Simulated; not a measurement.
**Cd3Se2S and its competing phases**

Level of theory: DFT PBE, scalar-relativistic, plane waves, PAW. Settings: cutoff 420 eV, Γ-centred meshes spaced at most about 0.3 Å⁻¹ (2π included), Gaussian smearing. No spin polarisation.

The zero of energy is the elements' standard structures at the same level; no fitted shifts are applied.

Temperature and zero-point effects are left out. The reference forms of S and Se are held partly by dispersion forces, which this level lacks.

The competitors are the elements and 6 reference phases of this chemical system (from databases or known types: Cd2S, Cd2SeS, CdS, CdS2, CdSe, CdSe2), relaxed at the same level; other known phases may be missing.

The candidate was reached from: Se and S ordered on wurtzite sites.

```cif
data_structure
_symmetry_space_group_name_H-M 'P 1'
_symmetry_Int_Tables_number 1
_cell_length_a 4.3197
_cell_length_b 4.3197
_cell_length_c 21.1479
_cell_angle_alpha 90.000
_cell_angle_beta 90.000
_cell_angle_gamma 120.000
_cell_volume 341.75
loop_
_atom_site_label
_atom_site_type_symbol
_atom_site_fract_x
_atom_site_fract_y
_atom_site_fract_z
_atom_site_occupancy
Cd1 Cd 0.66667 0.33333 0.16692 1
Cd2 Cd 0.66667 0.33333 0.49562 1
Cd3 Cd 0.66667 0.33333 0.83814 1
Cd4 Cd 0.33333 0.66667 0.99562 1
Cd5 Cd 0.33333 0.66667 0.33814 1
Cd6 Cd 0.33333 0.66667 0.66692 1
Se1 Se 0.66667 0.33333 0.29383 1
Se2 Se 0.66667 0.33333 0.62277 1
Se3 Se 0.33333 0.66667 0.12277 1
Se4 Se 0.33333 0.66667 0.79383 1
S1 S 0.66667 0.33333 0.95971 1
S2 S 0.33333 0.66667 0.45971 1
```

Question: Is it stable, and against what?

Answer: Not stable. Its formation energy is -0.633 eV/atom. The lowest competing mixture at this composition is this:

```tsv
phase	space group	source	share of atoms	ΔE_f (eV/atom)
CdS	P6_3mc (No. 186)	COD	0.3333	-0.660
CdSe	F-43m (No. 216)	Materials Project	0.6667	-0.633
```

The mixture lies at -0.642 eV/atom, and the candidate lies 9 meV/atom above it (8 meV/atom from unrounded values). The candidate matches no cell in the subsets of the Crystallography Open Database and the Materials Project at hand. That margin is within the range where metastable phases are often made. Whether it is a true minimum wasn't tested by phonons.
